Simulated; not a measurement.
Notes on TaBr₄

```yaml
crystal:
  lattice:
    - [-0.17026, 7.20601, 0.04936]
    - [6.32224, -3.75251, -0.06662]
    - [-0.61777, 3.57238, -6.64997]
  atoms:
    - { symbol: Br, position: [0.17677, 0.19281, 0.83945] }
    - { symbol: Br, position: [0.84450, 0.79617, 0.15621] }
    - { symbol: Br, position: [0.29930, 0.78427, 0.18912] }
    - { symbol: Br, position: [0.70425, 0.21908, 0.81454] }
    - { symbol: Br, position: [0.27215, 0.71326, 0.68513] }
    - { symbol: Br, position: [0.25047, 0.26647, 0.29932] }
    - { symbol: Br, position: [0.74218, 0.27402, 0.29945] }
    - { symbol: Br, position: [0.76739, 0.76262, 0.69061] }
    - { symbol: Ta, position: [0.23834, 0.97389, 0.02022] }
    - { symbol: Ta, position: [0.70267, 0.97471, 0.01503] }
```

The numbers come from plane-wave PAW DFT: r2SCAN, no spin polarisation, 500 eV, 3×3×3 (shifted by 0, 0.5, 0.5 steps) k points, methfessel-paxton occupations (width 0.015 eV). Nothing was relaxed.

(1) How is the charge shared?

(2) Metal or insulator? Give the gap.

(3) What is the character of the valence top and the conduction bottom?

(4) What does the stress say?

Origin: a known structure type with other elements, at an estimated volume, so it need not be a known compound. Caveats: an odd or shifted mesh can miss the band edges, so this level's true gap may be smaller; atoms or cell far from equilibrium.

## Answers

(1) Bader charges in e: Ta +1.99, Br -0.55 to -0.45. In the mean Ta gives up most and Br takes most.

(2) The gap on the k mesh is 0.79 eV; the mesh may miss the band edges, so the true gap of this level can be smaller.

(3) Within 0.7 eV of the edges, the states project mainly on Ta d (74 %) and Br p (21 %) below the gap and on Ta d (72 %) and Br p (25 %) above it.

(4) The pressure is 2.9 GPa (compression positive), so with the atoms held at these fractions the cell would first expand; the forces are large, so a full relaxation may end otherwise. The principal stresses -3.9, 1.1, 11.5 GPa differ, so its shape would change too.

The run behind this (10 atoms in its input) took 1.9 min of wall time on one thread (processor not recorded). The program was a development build.
